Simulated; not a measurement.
# ThAu2Si2 (ThCr2Si2 type): a single-point run

Wanted: a converged single-point run for ThAu2Si2 (ThCr2Si2 type), and a check of what comes out. The structure is shown as the input types it.

Program: an electronic-structure code. Level of theory: DFT PBE, scalar-relativistic, plane waves, PAW. These are calculated values, not measurements.

8 further runs of the same task are left out: 8 set aside as unsound or not needed.

## (1) Starting point

The structure is tetragonal, space group I4/mmm (No. 139). Conventional cell: a = 4.338 Å, b = 4.338 Å, c = 10.145 Å, α = 90.00°, β = 90.00°, γ = 90.00°. Around Th (site symmetry 4/mmm) lie 8 Si at 3.28 Å and 8 Au at 3.34 Å. Au (site symmetry -4m2) is surrounded by 4 Si at 2.57 Å. Si (site symmetry 4mm) is surrounded by 1 Si at 2.31 Å and 4 Au at 2.57 Å and 4 Th at 3.28 Å.

As a file:

```cif
data_structure
_symmetry_space_group_name_H-M 'P 1'
_symmetry_Int_Tables_number 1
_cell_length_a 5.9276
_cell_length_b 5.9276
_cell_length_c 5.9276
_cell_angle_alpha 137.077
_cell_angle_beta 137.077
_cell_angle_gamma 62.320
_cell_volume 95.44
loop_
_atom_site_label
_atom_site_type_symbol
_atom_site_fract_x
_atom_site_fract_y
_atom_site_fract_z
_atom_site_occupancy
Th1 Th 0.00000 0.00000 0.00000 1
Au1 Au 0.75000 0.25000 0.50000 1
Au2 Au 0.25000 0.75000 0.50000 1
Si1 Si 0.38615 0.38615 0.00000 1
Si2 Si 0.61385 0.61385 0.00000 1
```

## (2) The run

File input.yaml:

```yaml
crystal:
  lattice:
    - [-2.168782297293, 2.168782297293, 5.072453127198]
    - [2.168782297293, -2.168782297293, 5.072453127198]
    - [2.168782297293, 2.168782297293, -5.072453127198]
  atoms:
    - { symbol: Th, position: [-4.995258394075e-19, -4.995258394075e-19, -1.95952526289e-34] }
    - { symbol: Au, position: [0.75, 0.25, 0.5] }
    - { symbol: Au, position: [0.25, 0.75, 0.5] }
    - { symbol: Si, position: [0.3861536167523, 0.3861536167523, -2.59348931853e-34] }
    - { symbol: Si, position: [0.6138463832477, 0.6138463832477, -2.59348931853e-34] }
basis:
  ecutwfc: 420
  ecutrho_ratio: 4
kpoints:
  mp_grid: { grid: [8, 8, 8], kspacing: 0.3 }
hamiltonian:
  xc: pbe
scf:
  occupations: { method: gaussian, width: 0.05 }
  max_iter: 100
output:
  forces: true
  stress: true
```

The run is started by

```sh
$ dft run input.yaml --threads 8 --pin off --max-ram 12288MiB --backend cpu --events-out ev --progress --plain --runs-dir out
```

The program printed:

```text
Error: invalid value for `kpoints.mp_grid.kspacing`: mutually exclusive with `grid` — set one or the other
```

It took 0.06 s on 8 threads of Arm Neoverse V1, shared host; peak memory 0.086 GiB.

## (3) Diagnosis

Nothing was computed: the input was turned down at the start. It says: «invalid value for `kpoints.mp_grid.kspacing`: mutually exclusive with `grid` — set one or the other»

Look at the input: kpoints.mp_grid.grid is [8, 8, 8]; kpoints.mp_grid.kspacing is 0.3. The k-point mesh is ill-defined.

Fix: keep either the grid or the spacing.

## (4) Summary of results

```
quantity               value
  ending             refused
   cause  ill-defined k-mesh
```

What this shows: No usable result came of this input.
